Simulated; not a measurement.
## CuCl$_{2}$

```yaml
crystal:
  lattice:
    - [0.00000, 3.09134, 3.09134]
    - [3.09134, 0.00000, 3.09134]
    - [3.09134, 3.09134, 0.00000]
  atoms:
    - { symbol: Cu, position: [0.00000, 0.00000, 0.00000] }
    - { symbol: Cl, position: [0.25000, 0.25000, 0.25000] }
    - { symbol: Cl, position: [0.75000, 0.75000, 0.75000] }
```

Atom numbers follow the list: Cu1, Cl2, Cl3.

The structure comes from a relaxation in the same program, started in the fluorite type, and has space group Fm-3m. Whether it is a known phase or the ground state wasn't checked.

Levels of theory: DFT, PBE, all-electron LAPW, scalar-relativistic; DFT, PBE, PAW with the program's default frozen-core files, scalar-relativistic.

For LAPW: a Γ-centred 11×11×11 k mesh, Fermi–Dirac smearing of 0.03 eV, basis error target 0.5 meV/atom, no spin polarisation. PAW takes a cutoff of 420 eV at this cell. The runs share mesh, smearing and spin set-up. Values come from LAPW unless marked.

| Quantity | Value |
| --- | --- |
| Density of states at the Fermi level (0.2 eV bin) | 4.69 states/eV per cell |
| Pressure at this cell | -0.02 GPa |
| Volume per atom | 19.69 Å³ |

Question: Give the computed value. Band gap.

Answer: none: with an odd electron count and no spin polarisation the bands can't all be full, a metal in this set-up (spin order or a larger cell could open a gap).

Question: Bader charges (from the PAW run): what does the calculation give?

Answer: Cu1 +0.87, Cl2 -0.44 e.

Question: Löwdin charges (with 0.14 e of the cell spilling out of the atomic basis, so their sizes and signs hang on that basis): what does the calculation give?

Answer: Cu1 0.84, Cl2 -0.35 e.

Run times: of two timed runs behind this (inputs of 3 atoms), the shorter needed 22 s of wall time and the longer 34 s, on one thread of Intel Xeon Platinum 8488C (Sapphire Rapids). Launch command: `dft run input.yaml --threads 1 --pin off --max-ram 3072MiB --backend cpu --events-out ev --progress --plain --runs-dir out`. The hosts were shared, so the times are rough. The program was a development build.
